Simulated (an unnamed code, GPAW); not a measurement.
## A script for MgBr$_{2}$ (GLLB-SC)

These are simulated results from GPAW 26.7.0, not measurements. The cell was built from a prototype and was relaxed with r2SCAN+rVV10 in plane waves (unnamed code). Not every such cell is a known phase. All runs are without spin polarisation.

It is trigonal, P-3m1 (No. 164); a = 3.827 Å, c = 6.269 Å in the conventional setting, 26.51 Å³ an atom. Mg has 6 Br at 2.67 Å; Br has 3 Mg at 2.67 Å.

GLLB-SC is a model potential. Its fundamental gap is the Kohn-Sham gap plus a derivative discontinuity, which the script evaluates at the band edges among the listed k points. Its total energy isn't variational and serves nothing here.

The script, run.py:

```python
import json
from ase import Atoms
from gpaw import GPAW, PW, FermiDirac

atoms = Atoms(['Mg', 'Br', 'Br'],
              cell=[[3.827416, -0.0, 0.0], [-1.913708, 3.314639, -0.0], [0.0, -0.0, 6.269338]],
              scaled_positions=[[-0.0, -0.0, -0.0], [0.333333, 0.666667, 0.239232], [0.666667, 0.333333, 0.760768]],
              pbc=True)
calc = GPAW(mode=PW(400), xc='GLLBSC', kpts={'size': (6, 6, 4), 'gamma': True},
            occupations=FermiDirac(0.02), maxiter=100, legacy_gpaw=True, txt='gpaw.txt')
atoms.calc = calc
res = {'energy': atoms.get_potential_energy(force_consistent=True)}
res['electrons'] = calc.get_number_of_electrons()
res['k'] = calc.get_ibz_k_points().tolist()
res['levels'] = [calc.get_eigenvalues(kpt=i).tolist() for i in range(len(res['k']))]
points = [[0.0, 0.0, 0.0], [0.5, 0.0, 0.0], [0.333333, 0.333333, 0.0], [0.0, 0.0, 0.5], [0.5, 0.0, 0.5], [0.333333, 0.333333, 0.5]]
bands = calc.fixed_density(kpts=points, symmetry='off', nbands=round(res['electrons']) // 2 + 6, convergence={'bands': -2}, txt='bands.txt')
res['points'] = [bands.get_eigenvalues(kpt=i).tolist() for i in range(len(points))]
homo, lumo = bands.get_homo_lumo()
potential = calc.hamiltonian.xc.response.calculate_discontinuity_potential(homo, lumo)
res['discontinuity'] = bands.hamiltonian.xc.response.calculate_discontinuity(potential)
json.dump(res, open('results.json', 'w'))
print('free energy (eV):', round(res['energy'], 5))
```

Command: `python run.py`.

The log gpaw.txt, trimmed of paths, versions and times, then the last line on the terminal. An iter line gives the energy in eV and the logarithms of the changes of orbitals (plane waves alone) and density (c: converged):

```
___ ___ ___ _ _ _
 |   |   |_  | | | |

 | | | | | . | | | |

 |__ |  _|___|_____|  26.7.0
 |___|_|

Input parameters:
  kpts: {gamma: True,
         size: (6, 6, 4)}
  maxiter: 100
  mode: {ecut: 400.0,
         name: pw}
  occupations: {fixmagmom: False,
                name: fermi-dirac,
                width: 0.02}
  xc: GLLBSC

System changes: positions, numbers, cell, pbc, initial_charges, initial_magmoms

Initialize ...

species:
  Mg:
    name:    Magnesium
    Z:       12.0
    valence: 10
    core:    2
    charge:  0.0  # [|e|]
    compensation charges:
      type: gauss
      rc: 0.33  # [Å]
      lmax: 2
    cutoffs:
      filter: 1.86  # [Å]
      core: 0.54  # [Å]
    projectors
    | kind |    occ | energy [eV] | rcut [Å] |

    |------|--------|-------------|----------|

    |   2s |  2.000 |     -81.998 |    1.090 |

    |   3s |  2.000 |      -6.877 |    1.090 |

    |   2p |  6.000 |     -48.239 |    1.085 |

    |   3p |  0.000 |      -3.605 |    1.085 |

    |    d |        |       0.000 |    1.037 |

    Using partial waves for Mg as LCAO basis

  Br:
    name:    Bromine
    Z:       35.0
    valence: 7
    core:    28
    charge:  0.0  # [|e|]
    compensation charges:
      type: gauss
      rc: 0.35  # [Å]
      lmax: 2
    cutoffs:
      filter: 1.98  # [Å]
      core: 2.38  # [Å]
    projectors
    | kind |    occ | energy [eV] | rcut [Å] |

    |------|--------|-------------|----------|

    |   4s |  2.000 |     -23.401 |    1.111 |

    |   4p |  5.000 |     -11.410 |    1.111 |

    |    s |        |       3.810 |    1.111 |

    |    p |        |      15.801 |    1.111 |

    |    d |        |       0.000 |    1.111 |

    Using partial waves for Br as LCAO basis

Reference energy: -147146.694604  # eV

Spin-paired calculation

Convergence criteria:
 Maximum [total energy] change in last 3 cyles: 0.0005 eV / valence electron
 Maximum integral of absolute [dens]ity change: 0.0001 electrons / valence electron
 Maximum integral of absolute [eigenst]ate change: 4e-08 eV^2 / valence electron
 Maximum number of scf [iter]ations: 100
 (Square brackets indicate name in SCF output, whereas a 'c' in
 the SCF output indicates the quantity has converged.)

Symmetries present (total): 2

  ( 1  0  0)  (-1  0  0)
  ( 0  1  0)  ( 0 -1  0)
  ( 0  0  1)  ( 0  0 -1)

144 k-points: 6 x 6 x 4 Monkhorst-Pack grid + [1/12,1/12,1/8]
76 k-points in the irreducible part of the Brillouin zone
       k-points in crystal coordinates                weights
   0:     0.00000000    0.00000000    0.00000000          1/144
   1:     0.00000000    0.00000000    0.25000000          2/144
   2:     0.00000000    0.00000000    0.50000000          1/144
   3:     0.00000000    0.16666667   -0.25000000          2/144
   4:     0.00000000    0.16666667    0.00000000          2/144
   5:     0.00000000    0.16666667    0.25000000          2/144
   6:     0.00000000    0.16666667    0.50000000          2/144
   7:     0.00000000    0.33333333   -0.25000000          2/144
   8:     0.00000000    0.33333333    0.00000000          2/144
   9:     0.00000000    0.33333333    0.25000000          2/144
          ...
  75:     0.50000000    0.50000000    0.50000000          1/144

Wave functions: Plane wave expansion
  Cutoff energy: 400.000 eV
  Number of coefficients (min, max): 1436, 1460
  Pulay-stress correction: 0.000000 eV/Ang^3 (de/decut=0.000000)
  Using FFTW library
  ScaLapack parameters: grid=1x1, blocksize=None
  Wavefunction extrapolation:
    Improved wavefunction reuse through dual PAW basis

Occupation numbers: Fermi-Dirac:
  width: 0.0200  # eV

Eigensolver
   Davidson(niter=2)

Densities:
  Coarse grid: 18*18*30 grid
  Fine grid: 36*36*60 grid
  Total Charge: 0.000000

Density mixing:
  Method: separate
  Backend: msr1
  Linear mixing parameter: 0.05
  old densities: 10
  Width of damping distribution: 1.1
  Damping of long wavelength oscillations: 20

Hamiltonian:
  XC and Coulomb potentials evaluated on a 36*36*60 grid
  Using the GLLBSC Exchange-Correlation functional
  External potential:
    NoExternalPotential

XC parameters: GLLBSC functional being used consists of
  -----------------------------------------------------------------------
  | Weight | Module     | Description                                   |

  -----------------------------------------------------------------------
  |  1.000 | SCREENING  | GGA_X_PBE_SOL with 2 nearest neighbor stencil |

  |  1.000 | RESPONSE   | eps=0.0500 eV                                 |

  |  1.000 | XC         | GGA_C_PBE_SOL with 2 nearest neighbor stencil |

  -----------------------------------------------------------------------

Total number of cores used: 1

Number of atoms: 3
Number of atomic orbitals: 16
Number of bands in calculation: 16
Number of valence electrons: 24
Bands to converge: occupied

... initialized

Initializing position-dependent things.

Density initialized from atomic densities
Creating initial wave functions:
  16 bands from LCAO basis set
Positions:
   0 Mg     0.000000    0.000000    0.000000    ( 0.0000,  0.0000,  0.0000)
   1 Br    -0.000002    2.209760    1.499826    ( 0.0000,  0.0000,  0.0000)
   2 Br     1.913710    1.104879    4.769512    ( 0.0000,  0.0000,  0.0000)

Unit cell:
           periodic     x           y           z      points  spacing
  1. axis:    yes    3.827416   -0.000000    0.000000    18     0.1841
  2. axis:    yes   -1.913708    3.314639   -0.000000    18     0.1841
  3. axis:    yes    0.000000   -0.000000    6.269338    30     0.2090

  Lengths:   3.827416   3.827416   6.269338
  Angles:   90.000000  90.000000 120.000004

Effective grid spacing dv^(1/3) = 0.2015

iter:   1   -10.977052
iter:   2   -11.819624   -0.89  -1.35
iter:   3   -11.664743   -1.77  -1.28
iter:   4   -10.926573   -1.90  -1.20
iter:   5   -10.228114   -1.46  -1.40
iter:   6    -9.807753   -2.37  -1.88
iter:   7    -9.793774   -3.12  -1.80
iter:   8    -9.791800   -3.85  -1.63
iter:   9    -9.789365c  -4.17  -1.64
iter:  10    -9.815090   -4.34  -1.68
iter:  11    -9.873644   -3.55  -1.75
iter:  12    -9.917416   -3.74  -2.02
iter:  13    -9.939433   -4.15  -2.38
iter:  14    -9.947295   -4.86  -3.02
iter:  15    -9.947176c  -5.82  -4.22c
iter:  16    -9.945698c  -6.59  -4.32c
iter:  17    -9.947090c  -6.97  -4.24c
iter:  18    -9.946789c  -7.74c -4.58c

Converged after 18 iterations.

Energy contributions relative to reference atoms: (reference = -147146.694604)

Kinetic:        +53.274297
Potential:      -48.875517
External:        +0.000000
XC:             -14.485236
Entropy (-ST):   -0.000000
Local:           +0.139667
SIC:             +0.000000
--------------------------
Free energy:     -9.946789
Extrapolated:    -9.946789

GLLBSC response reference energy: -0.75580 eV (from HOMO)

Showing only first 2 kpts
 Kpt  Band  Eigenvalues  Occupancy
  0    10     -0.88725    2.00000
  0    11     -0.75575    2.00000
  0    12      4.54306    0.00000
  0    13      5.80300    0.00000

  1    10     -0.92445    2.00000
  1    11     -0.92445    2.00000
  1    12      5.07685    0.00000
  1    13      5.86504    0.00000

Fermi level: 2.43362

Gap: 5.299 eV
Transition (v -> c):
  (s=0, k=0, n=11, [0.00, 0.00, 0.00]) -> (s=0, k=0, n=12, [0.00, 0.00, 0.00])
No difference between direct/indirect transitions

free energy (eV): -9.94679
```

The gap in the log is over the mesh alone; results.json adds the listed points. GLLB-SC gives a gap of 7.52 eV (5.299 eV Kohn-Sham over the listed points plus 2.220 eV discontinuity). On the same cell, plane-wave PBE (unnamed code, 12×12×4 k points and the special points) gives a gap of 4.36 eV and r2SCAN a gap of 5.20 eV; on shared hosts these took about 6.5 and 13 core-seconds on the 3-atom cell. Semilocal gaps usually lie below measured ones.

The runs are scalar-relativistic, without spin-orbit coupling.
